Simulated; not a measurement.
Theory: DFT PBE, scalar-relativistic, plane waves, PAW. Settings: cutoff 420 eV, Γ-centred meshes spaced at most about 0.3 Å⁻¹, and about 0.25 Å⁻¹ or finer for metals (2π included), Gaussian smearing. No spin polarisation.

Each guess is relaxed in cell and atoms at zero pressure, on a coarse mesh first where it starts far from rest and then on a converged one. The steps can't lower the symmetry of the start, but it can rise. Energies are static (0 K, no zero-point motion).

Two unrelaxed guesses for Ca3SiS:

A.

```cif
data_structure
_symmetry_space_group_name_H-M 'Pm-3m'
_symmetry_Int_Tables_number 221
_cell_length_a 4.8519
_cell_length_b 4.8519
_cell_length_c 4.8519
_cell_angle_alpha 90.000
_cell_angle_beta 90.000
_cell_angle_gamma 90.000
_cell_volume 114.22
loop_
_atom_site_label
_atom_site_type_symbol
_atom_site_symmetry_multiplicity
_atom_site_Wyckoff_symbol
_atom_site_fract_x
_atom_site_fract_y
_atom_site_fract_z
_atom_site_occupancy
Ca1 Ca 3 c 0.50000 0.00000 0.50000 1
Si1 Si 1 a 0.00000 0.00000 0.00000 1
S1 S 1 b 0.50000 0.50000 0.50000 1
```

B.

```cif
data_structure
_symmetry_space_group_name_H-M 'P4mm'
_symmetry_Int_Tables_number 99
_cell_length_a 4.4959
_cell_length_b 4.4959
_cell_length_c 4.7850
_cell_angle_alpha 90.000
_cell_angle_beta 90.000
_cell_angle_gamma 90.000
_cell_volume 96.72
loop_
_atom_site_label
_atom_site_type_symbol
_atom_site_symmetry_multiplicity
_atom_site_Wyckoff_symbol
_atom_site_fract_x
_atom_site_fract_y
_atom_site_fract_z
_atom_site_occupancy
Ca1 Ca 1 b 0.50000 0.50000 0.11300 1
Ca2 Ca 2 c 0.50000 0.00000 0.61500 1
Si1 Si 1 b 0.50000 0.50000 0.53820 1
S1 S 1 a 0.00000 0.00000 0.00000 1
```

Question: Where do they end, and which end is lower?

Answer: A ends lower, by 154 meV/atom. A: Pm-3m at 22.8 Å³/atom → Pm-3m (antiperovskite type) at 28.7 Å³/atom; B: P4mm at 19.3 Å³/atom → P4mm at 35.5 Å³/atom. Counting S or Si atoms around Ca (for each partner element, those within 1.25 times its shortest distance or 1.15 times the sum of covalent radii, where it is the nearest in units of that sum or under 1.3; a plus sign parts groups by distance over the sum of covalent radii; a slash parts the counts of unlike sites), the end of A has Ca 2+4 and the end of B has Ca 2/4. End of A. Conventional cell: a = 5.233 Å. Around Ca lie 2 S at 2.62 Å, 4 Si at 3.70 Å and 8 Ca at 3.70 Å; Si has 12 Ca at 3.70 Å; S has 6 Ca at 2.62 Å. End of B. Conventional cell: a = 5.517 Å, c = 5.824 Å. Around Ca on a site of symmetry 4mm lie 1 Si at 2.77 Å and 1 Si at 3.05 Å; around Si lie 5 Ca at 2.77–2.81 Å and 1 Ca at 3.05 Å; S has 4 Ca at 2.98 Å; 1 more site not described.

Cells without such a test can be saddle points. Shaken at random and relaxed again, the end of A falls into a cell with space group Pm (No. 6), 21 meV/atom lower and the lowest form computed, so it is a saddle point or a shallow minimum. Some types were kept out of the candidates beforehand, so the set may lack a known form.
